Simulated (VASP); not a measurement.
## From VASP inputs to the unnamed code: CsI (CsCl)

INCAR

```
EDIFFG = -5E-3
LASPH = .TRUE.
NBANDS = 15
NSW = 40
SIGMA = 0.02
PREC = Accurate
LCHARG = .FALSE.
LREAL = .FALSE.
ENCUT = 600
NELM = 120
GGA = PS
ISMEAR = -1
ISIF = 3
LWAVE = .FALSE.
EDIFF = 1E-7
IBRION = 2
```

KPOINTS

```
KPOINTS created by Atomic Simulation Environment
0
Gamma
6 6 6
0 0 0
```

POSCAR

```
Cs I
 1.0000000000000000
     4.6655041020277910    0.0000000000000000   -0.0000000000000000
     0.0000000000000000    4.6655041020277910    0.0000000000000000
    -0.0000000000000000    0.0000000000000000    4.6655041020277910
 Cs  I
   1   1
Cartesian
  0.0000000000000000 -0.0000000000000000 -0.0000000000000000
  2.3327520510138955  2.3327520510138955  2.3327520510138955
```

VASP ran with the recommended PBE PAW datasets (16 valence electrons in the cell).

Problem. Write an unnamed-code input for this cell and level of theory.

Solution. 

```yaml
crystal:
  lattice:
    - [4.665504102, 0.0, 0.0]
    - [0.0, 4.665504102, 0.0]
    - [0.0, 0.0, 4.665504102]
  atoms:
    - { symbol: Cs, position: [0.0, 0.0, 0.0] }
    - { symbol: I, position: [0.5, 0.5, 0.5] }
kpoints:
  mp_grid: { grid: [6, 6, 6] }
hamiltonian:
  xc: pbesol
scf:
  occupations: { method: fermi_dirac, width: 0.02 }
relax:
  f_tol: 0.005
  cell: {}
```

Other inputs would serve too.

|  | VASP | unnamed code |
| --- | --- | --- |
| relaxed cell vector lengths | 4.512, 4.512, 4.512 Å | 4.512, 4.512, 4.512 Å |
| relaxed cell volume | 91.88 Å³ | 91.88 Å³ |

Datasets and cutoffs are each program's own. VASP's cell holds 16 valence electrons and the unnamed code's 26.

The PBEsol relaxation behind this (2 atoms in its input) needed 21 s on one MPI rank of Intel Xeon Platinum 8488C. Launch command: `mpirun -np 1 vasp_std`. The host was shared with other jobs, which can slow a run.
